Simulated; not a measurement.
Method: DFT PBE, scalar-relativistic, plane waves, PAW. All cells share a 420 eV cutoff and Γ-centred k meshes spaced at most about 0.3 Å⁻¹ (about 0.25 or finer for metals, 2π included). Spin is collinear in cells that carry moments; the others ran without spin or lost their moments.

Temperature and zero-point effects are left out.

Compare these two cells of ZrMn2N2, each relaxed at this level.

A. (no moments)

```yaml
crystal:
  lattice:
    - [4.25070, 0.00000, 0.00000]
    - [-2.12535, 3.68121, 0.00000]
    - [0.00000, 0.00000, 3.53605]
  atoms:
    - { symbol: Zr, position: [0.00000, 0.00000, 0.50000] }
    - { symbol: Mn, position: [0.33333, 0.66667, 0.00000] }
    - { symbol: Mn, position: [0.66667, 0.33333, 0.00000] }
    - { symbol: N, position: [0.33333, 0.66667, 0.50000] }
    - { symbol: N, position: [0.66667, 0.33333, 0.50000] }
```

B. (parallel moments up to 2.1 μB)

```yaml
crystal:
  lattice:
    - [-1.54136, 1.92930, 4.83918]
    - [1.54136, -1.92930, 4.83918]
    - [1.54136, 1.92930, -4.83918]
  atoms:
    - { symbol: Zr, position: [0.00000, 0.00000, 0.00000] }
    - { symbol: Mn, position: [0.69593, 0.69593, 0.00000] }
    - { symbol: Mn, position: [0.30407, 0.30407, 0.00000] }
    - { symbol: N, position: [0.16609, 0.66609, 0.50000] }
    - { symbol: N, position: [0.83391, 0.33391, 0.50000] }
```

Question: Which is lower in energy, and by how much?

Answer: B is lower, by 149 meV/atom. A has space group P6/mmm (No. 191), 11.1 Å³/atom and no gap on its mesh; B has space group Immm (No. 71), 11.5 Å³/atom and no gap. Counting N atoms around Mn and Zr (those within 1.25 times the shortest such distance or 1.15 times the sum of covalent radii, 1.27 where that leaves under three), A has Zr 6, Mn 2 and B has Zr 4, Mn 4. Their magnetic states differ too, which can make part of the margin. The lower one is the more open, so pressure narrows the difference. In A, Zr is surrounded by 6 N at 2.45 Å and 12 Mn at 3.02 Å; Mn has 2 N at 1.77 Å, 3 Mn at 2.45 Å, 6 N at 3.02 Å and 6 Zr at 3.02 Å; around N lie 2 Mn at 1.77 Å, 3 N at 2.45 Å and 3 Zr at 2.45 Å. In B, Zr has 4 N at 2.23 Å, 10 Mn at 2.94–3.11 Å and 2 Zr at 3.08 Å; around Mn lie 4 N at 1.95–2.04 Å, 4 Mn at 2.68 Å, 5 Zr at 2.94–3.11 Å and 2 Mn at 3.08 Å; around N lie 4 Mn at 1.95–2.04 Å and 2 Zr at 2.23 Å. Both come from invented guesses.

A magnetic state wasn't ruled out in cells without spin, among them P6/mmm. The magnetic state reached may not be the lowest. Cells relaxed within their symmetry can be saddle points. Some candidate types were left out of the draw beforehand, so a known form may be missing.
